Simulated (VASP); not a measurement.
# CdTe (F-43m) in VASP: a series of runs

CdTe is run at these levels: PBE; tasks: single point, relaxation of cell and atoms.

All numbers are computed with VASP 6.6.1; they aren't measurements. Logs are shortened: lines on timing, memory, paths and dates and some standing lists are left out, and cuts for length are marked.

**What was measured.**

From a printed reference work, data compilation, for a bulk crystal of CdTe at 0 K: band gap 1.607 eV.

How close the calculation comes is told below.

## (1) The cell of the first run

It takes space group F-43m (No. 216, cubic). Conventional cell: a = 6.617 Å, b = 6.617 Å, c = 6.617 Å, α = 90.00°, β = 90.00°, γ = 90.00°. Within 3.8 Å of Cd (site symmetry -43m) lie 4 Te at 2.87 Å. Te (site symmetry -43m) has 4 Cd at 2.87 Å within 3.8 Å.

## (2) Single point, PBE

File INCAR:

```
PREC = Accurate
ENCUT = 500
EDIFF = 1E-6
ISMEAR = 0
SIGMA = 0.01
LREAL = False
LASPH = True
NELM = 120
ALGO = Normal
ISIF = 2
LWAVE = False
LCHARG = False
GGA = PE
NBANDS = 16
GGA_COMPAT = False
```

File KPOINTS:

```
regular mesh
0
Gamma
  8 8 8
```

File POSCAR:

```
CdTe
1.0
    0.0000000000      3.3086870015      3.3086870015
    3.3086870015      0.0000000000      3.3086870015
    3.3086870015      3.3086870015      0.0000000000
Cd Te
1 1
Direct
    0.0000000000      0.0000000000      0.0000000000
    0.2500000000      0.2500000000      0.2500000000
```

Potentials or basis: VASP PAW PBE potentials, release 64 (Cd, Te).

On the command line:

```bash
$ cat potpaw_PBE.64/Cd/POTCAR potpaw_PBE.64/Te/POTCAR > POTCAR
$ mpirun -np 1 vasp_std > vasp.out
```

OUTCAR:

```text
PREC = Accurate
   ENCUT = 500
   EDIFF = 1E-6
   ISMEAR = 0
   LREAL = False
   LASPH = True
   NELM = 120
   ISIF = 2
   GGA = PE

 ion  position               nearest neighbor table
   1  0.000  0.000  0.000-   2 2.87   2 2.87   2 2.87   2 2.87
   2  0.250  0.250  0.250-   1 2.87   1 2.87   1 2.87   1 2.87

  LATTYP: Found a face centered cubic cell.
 ALAT       =     6.6173740030

  Lattice vectors:

 A1 = (   0.0000000000,   3.3086870015,   3.3086870015)
 A2 = (   3.3086870015,   0.0000000000,   3.3086870015)
 A3 = (   3.3086870015,   3.3086870015,   0.0000000000)

Analysis of symmetry for initial positions (statically):
=====================================================================
 Subroutine PRICEL returns:
 Original cell was already a primitive cell.

 Routine SETGRP: Setting up the symmetry group for a
 face centered cubic supercell.

 Subroutine GETGRP returns: Found 24 space group operations
 (whereof 24 operations were pure point group operations)
 out of a pool of 48 trial point group operations.

The static configuration has the point symmetry T_d .

Analysis of symmetry for dynamics (positions and initial velocities):
=====================================================================
 Subroutine PRICEL returns:
 Original cell was already a primitive cell.

 Routine SETGRP: Setting up the symmetry group for a
 face centered cubic supercell.

 Subroutine GETGRP returns: Found 24 space group operations
 (whereof 24 operations were pure point group operations)
 out of a pool of 48 trial point group operations.

The dynamic configuration has the point symmetry T_d .

 Subroutine INISYM returns: Found 24 space group operations
 (whereof 24 operations are pure point group operations),
 and found     1 'primitive' translations

----------------------------------------------------------------------------------------

                                     Primitive cell

  volume of cell :      72.4431

  direct lattice vectors                    reciprocal lattice vectors
     0.000000000  3.308687002  3.308687002    -0.151117346  0.151117346  0.151117346
     3.308687002  0.000000000  3.308687002     0.151117346 -0.151117346  0.151117346
     3.308687002  3.308687002  0.000000000     0.151117346  0.151117346 -0.151117346

  length of vectors
     4.679190031  4.679190031  4.679190031     0.261742922  0.261742922  0.261742922

  position of ions in fractional coordinates (direct lattice)
     0.000000000  0.000000000  0.000000000
     0.250000000  0.250000000  0.250000000

  ion indices of the primitive-cell ions
   primitive index   ion index
                 1           1
                 2           2

----------------------------------------------------------------------------------------

 KPOINTS: regular mesh

Automatic generation of k-mesh.
 Grid dimensions read from file:
 generate k-points for:    8    8    8

 Generating k-lattice:

  Cartesian coordinates                     Fractional coordinates (reciprocal lattice)
    -0.018889668  0.018889668  0.018889668     0.125000000  0.000000000  0.000000000
     0.018889668 -0.018889668  0.018889668     0.000000000  0.125000000  0.000000000
     0.018889668  0.018889668 -0.018889668     0.000000000  0.000000000  0.125000000

  Length of vectors
     0.032717865  0.032717865  0.032717865

  Shift w.r.t. Gamma in fractional coordinates (k-lattice)
     0.000000000  0.000000000  0.000000000

 Subroutine IBZKPT returns following result:
 ===========================================

 Found     29 irreducible k-points:

 Following reciprocal coordinates:
            Coordinates               Weight
  0.000000  0.000000  0.000000      1.000000
  0.125000  0.000000  0.000000      8.000000
  0.250000  0.000000  0.000000      8.000000
  0.375000  0.000000  0.000000      8.000000
  0.500000  0.000000  0.000000      4.000000
  0.125000  0.125000  0.000000      6.000000
[... 16 lines left out ...]
  0.500000  0.250000  0.125000     48.000000
 -0.375000  0.250000  0.125000     24.000000
 [... further k-points ...]
   k-points           NKPTS =     29   k-points in BZ     NKDIM =     29   number of bands    NBANDS=     16
   number of dos      NEDOS =    301   number of ions     NIONS =      2
   total plane-waves  NPLWV =  46656
   dimension x,y,z NGX =    36 NGY =   36 NGZ =   36
   dimension x,y,z NGXF=    72 NGYF=   72 NGZF=   72
   ions per type =               1   1
   NGX,Y,Z   is equivalent  to a cutoff of  12.79, 12.79, 12.79 a.u.
   NGXF,Y,Z  is equivalent  to a cutoff of  25.58, 25.58, 25.58 a.u.
 SYSTEM =  unknown system
   PREC   = accura    normal or accurate (medium, high low for compatibility)
   ISTART =      0    job   : 0-new  1-cont  2-samecut
   ICHARG =      2    charge: 1-file 2-atom 10-const
   ISPIN  =      1    spin polarized calculation?
   LNONCOLLINEAR =      F non collinear calculations
   LSORBIT =      F    spin-orbit coupling
   LASPH  =      T    aspherical Exc in radial PAW
   ENCUT  =  500.0 eV  36.75 Ry    6.06 a.u.   8.53  8.53  8.53*2*pi/ulx,y,z
   NELM   =    120;   NELMIN=  2; NELMDL= -5     # of ELM steps
   EDIFF  = 0.1E-05   stopping-criterion for ELM
   LREAL  =      F    real-space projection
   EDIFFG = 0.1E-04   stopping-criterion for IOM
   NSW    =      0    number of steps for IOM
   IBRION =     -1    ionic relax: 0-MD 1-quasi-New 2-CG
   NFREE  =      0    steps in history (QN), initial steepest desc. (CG)
   ISIF   =      2    stress and relaxation
   ISYM   =      2    0-nonsym 1-usesym 2-fastsym
   POTIM  = 0.5000    time-step for ionic-motion
   TEBEG  =    0.0;   TEEND  =   0.0 temperature during run
   PSTRESS=    0.0 pullay stress
   NELECT =      18.0000    total number of electrons
   NUPDOWN=      -1.0000    fix difference up-down
   EMIN   =  10.00;   EMAX   =-10.00  energy-range for DOS
   EFERMI =   0.00;   METHOD = LEGACY
   ISMEAR =     0;   SIGMA  =   0.01  broadening in eV -4-tet -1-fermi 0-gaus
   EFERMI_NEDOS =   21; number of points for ismear=-14 and -15
   IALGO  =     38    algorithm
   IMIX   =      4    mixing-type and parameters
     AMIX     =   0.40;   BMIX     =  1.00
     AMIX_MAG =   1.60;   BMIX_MAG =  1.00
  volume/ion in A,a.u.               =      36.22       244.44
  Fermi-wavevector in a.u.,A,eV,Ry     =   1.029200  1.944907 14.412021  1.059254
  Thomas-Fermi vector in A             =   2.163236
   LORBIT       =      0    0 simple, 1 ext, 2 COOP (PROOUT), +10 PAW based schemes
   GGA     = PE    functional components
   LHFCALC =     F    Hartree Fock is set to
   AEXX    =    0.0000 exact exchange contribution
   IVDW    =     0    specifies the selected vdW correction
   LEPSILON=     F    determine dielectric tensor
   LRPA    =     F    only Hartree local field effects (RPA)
 non-spin polarized calculation
 Gauss-broadening in eV      SIGMA  =   0.01
  energy-cutoff  :      500.00
  volume of cell :       72.44
 maximum number of plane-waves:      1862
 NGX is ok and might be reduce to    36

 number of electron      18.0000006 magnetization

 Free energy of the ion-electron system (eV)
  ---------------------------------------------------
  ext. energy  EPLUGINS =         0.00000000
  ---------------------------------------------------
  free energy    TOTEN  =        -4.81201624 eV

  energy without entropy =       -4.81201624  energy(sigma->0) =       -4.81201624

 E-fermi :   1.9042     XC(G=0):  -8.3108

 val. band max:        1.8001871866   @ k =   0.0000   0.0000   0.0000
 cond. band min:       2.3841552374   @ k =   0.0000   0.0000   0.0000
 fundamental gap:      0.5839680508
 Fermi energy:         1.9041901008

 k-point     1 :       0.0000    0.0000    0.0000
  band No.  band energies     occupation
      1      -9.0357      2.00000
      2      -6.2901      2.00000
      3      -6.2901      2.00000
      4      -6.2901      2.00000
      5      -6.0731      2.00000
      6      -6.0731      2.00000
[... 8 lines left out ...]
     15      11.0477      0.00000
     16      11.0477      0.00000

 k-point     2 :       0.1250    0.0000    0.0000
  band No.  band energies     occupation
      1      -8.9854      2.00000
      2      -6.2809      2.00000
      3      -6.2809      2.00000
      4      -6.2476      2.00000
      5      -6.0738      2.00000
      6      -6.0738      2.00000
[... 8 lines left out ...]
     15      10.4055      0.00000
     16      10.4055      0.00000

 k-point     3 :       0.2500    0.0000    0.0000
  band No.  band energies     occupation
      1      -8.8641      2.00000
      2      -6.2604      2.00000
      3      -6.2604      2.00000
      4      -6.1101      2.00000
      5      -6.0732      2.00000
      6      -6.0732      2.00000
[... 8 lines left out ...]
     15      10.2055      0.00000
     16      10.2055      0.00000

 k-point     4 :       0.3750    0.0000    0.0000
  band No.  band energies     occupation
      1      -8.7442      2.00000
      2      -6.2433      2.00000
      3      -6.2433      2.00000
      4      -6.0688      2.00000
      5      -6.0688      2.00000
      6      -5.8960      2.00000
[... 8 lines left out ...]
     15      10.9501      0.00000
     16      10.9501      0.00000
[... 324 lines left out ...]
 k-point    22 :       0.3750    0.2500    0.1250
  band No.  band energies     occupation
      1      -8.7755      2.00000
      2      -6.2370      2.00000
      3      -6.2271      2.00000
      4      -6.1076      2.00000
      5      -6.0646      2.00000
      6      -5.9868      2.00000
[... 8 lines left out ...]
     15      11.4581      0.00000
     16      12.0522      0.00000

 k-point    23 :       0.5000    0.2500    0.1250
  band No.  band energies     occupation
      1      -8.6819      2.00000
      2      -6.2206      2.00000
      3      -6.2122      2.00000
      4      -6.0941      2.00000
      5      -6.0646      2.00000
      6      -5.7971      2.00000
[... 8 lines left out ...]
     15      11.6158      0.00000
     16      12.3677      0.00000

 k-point    24 :      -0.3750    0.2500    0.1250
  band No.  band energies     occupation
      1      -8.6441      2.00000
      2      -6.2161      2.00000
      3      -6.2063      2.00000
      4      -6.0850      2.00000
      5      -6.0680      2.00000
      6      -5.6883      2.00000
[... 8 lines left out ...]
     15      11.8104      0.00000
     16      12.2432      0.00000

 [... further k-points ...]

------------------------ aborting loop because EDIFF is reached ----------------------------------------

  FORCE on cell =-STRESS in cart. coord.  units (eV):
  Direction    XX          YY          ZZ          XY          YZ          ZX
  --------------------------------------------------------------------------------------
  -------------------------------------------------------------------------------------
  Total        0.0575850      0.0575850      0.0575850      0.0000000     -0.0000000      0.0000000
  in kB        1.2735710      1.2735710      1.2735710      0.0000000     -0.0000000      0.0000000
  external PRESSURE =       1.2735710 kB  Pullay stress =       0.0000000 kB

 VOLUME and BASIS-vectors are now :
 -----------------------------------------------------------------------------
  energy-cutoff  :      500.00
  volume of cell :       72.44
      direct lattice vectors                 reciprocal lattice vectors
     0.000000000  3.308687002  3.308687002    -0.151117346  0.151117346  0.151117346
     3.308687002  0.000000000  3.308687002     0.151117346 -0.151117346  0.151117346
     3.308687002  3.308687002  0.000000000     0.151117346  0.151117346 -0.151117346

 POSITION                                       TOTAL-FORCE (eV/Angst)
 -----------------------------------------------------------------------------------
      0.00000      0.00000      0.00000        -0.000000      0.000000     -0.000000
      1.65434      1.65434      1.65434         0.000000     -0.000000      0.000000
 -----------------------------------------------------------------------------------
    total drift:                               -0.000000     -0.000000     -0.000000

  FREE ENERGIE OF THE ION-ELECTRON SYSTEM (eV)
  ---------------------------------------------------
  free  energy   TOTEN  =        -4.8120162376 eV

  energy  without entropy=       -4.8120162376  energy(sigma->0) =       -4.81201624
```

It took 31 s on 1 thread of Intel Xeon 8481C, shared host; peak memory 0.21 GiB.

What came out:

* Free energy: -4.8120 eV
* Pressure: 0.1 GPa
* Band gap on the k mesh: 0.58 eV

Caveat: semilocal functionals underestimate gaps, and a narrow one can read as zero; spin-orbit coupling is left out, which moves the levels of the heavy elements.

## (3) Relaxation of cell and atoms, PBE

This run uses another cell than the first one, of 32.92 Å³/atom.

File INCAR:

```
PREC     = Accurate       # precision mode
ENCUT    = 500            # plane-wave cutoff, eV
EDIFF    = 1E-7           # SCF threshold, eV
ISMEAR   = 0              # smearing method
SIGMA    = 0.01           # smearing width, eV
LREAL    = False          # projectors in reciprocal space
LASPH    = True           # aspherical terms in the spheres
NELM     = 120            # most SCF steps
ALGO     = Normal         # electronic algorithm
ISIF     = 3              # what is computed and relaxed
LWAVE    = False          # write WAVECAR
LCHARG   = False          # write CHGCAR
GGA      = PE             # functional
IBRION   = 2              # ionic algorithm
NSW      = 80             # ionic steps
EDIFFG   = -0.001         # ionic threshold
GGA_COMPAT= False        
NELMIN   = 4
```

KPOINTS is that of step 2.

File POSCAR:

```
CdTe
1.0
    0.0000000000      3.2050000000      3.2050000000
    3.2050000000      0.0000000000      3.2050000000
    3.2050000000      3.2050000000      0.0000000000
Cd Te
1 1
Direct
    0.0000000000      0.0000000000      0.0000000000
    0.2500000000      0.2500000000      0.2500000000
```

Potentials or basis: VASP PAW PBE potentials, release 64 (Cd, Te).

On the command line:

```bash
$ cat potpaw_PBE.64/Cd/POTCAR potpaw_PBE.64/Te/POTCAR > POTCAR
$ mpirun -np 1 vasp_std > vasp.out
```

Run time: 3 min. Hardware: 1 thread of Intel Xeon (Emerald Rapids), shared host; peak memory 0.23 GiB.

It converged, with:

```
Free energy                           : -4.8112 eV
Relaxed volume                        : 36.30 Å³/atom
Relaxed cell                          : a = 4.683 Å, b = 4.683 Å, c = 4.683 Å, α = 60.00°, β = 60.00°, γ = 60.00°
Space group after relaxing (to 0.1 Å) : F-43m (No. 216)
Energy gained by relaxing             : 42.2 meV/atom
Ionic steps                           : 6
Pressure after relaxing               : 0.0 GPa
Band gap on the k mesh                : 0.58 eV
```

Step by step:
```
step  energy change (eV)  largest force (eV/Å)  pressure (GPa)  volume (Å³)
   1              0.0000                0.0000            4.39        65.84
   2             -0.0773                0.0000           -1.01        74.82
   3             -0.0845                0.0000            0.02        72.57
   4             -0.0845                0.0000           -0.05        72.70
   5             -0.0845                0.0000            0.01        72.59
   6             -0.0845                0.0000            0.00        72.60
```

Final structure:
```xyz
2
Lattice="0.0000 3.3111 3.3111 3.3111 0.0000 3.3111 3.3111 3.3111 0.0000" Properties=species:S:1:pos:R:3 pbc="T T T"
Cd    3.3111    0.0000    3.3111
Te    1.6555    1.6555    1.6555
```

Levels at points of the mesh, in eV from the valence-band top:
```tsv
k point	band 6	band 7	band 8	band 9	band 10	band 11	band 12	band 13
(0.00, 0.00, 0.00)	-7.87	0.00	0.00	0.00	0.58	4.64	4.64	4.64
(0.50, 0.00, 0.00)	-7.57	-4.07	-0.68	-0.68	1.75	5.21	5.21	7.01
(0.50, 0.50, 0.00)	-7.45	-4.00	-1.65	-1.65	2.67	2.74	8.50	8.80
```

Caveat: semilocal functionals underestimate gaps, and a narrow one can read as zero; spin-orbit coupling is left out, which moves the levels of the heavy elements. Zero-point motion and thermal expansion aren't in these numbers.

## (4) Against experiment

Step 2. A measured gap of CdTe is 1.607 eV (0 K; a printed reference work, data compilation); the calculated 0.58 eV misses it by -1.02 eV. So large a miss can be the level of theory's own, or it may mean another phase, state or a wrong row. Spin-orbit coupling on Cd, Te is left out. The value is that of PBE, without temperature or zero-point motion. Semilocal functionals fall short of measured gaps as a rule.
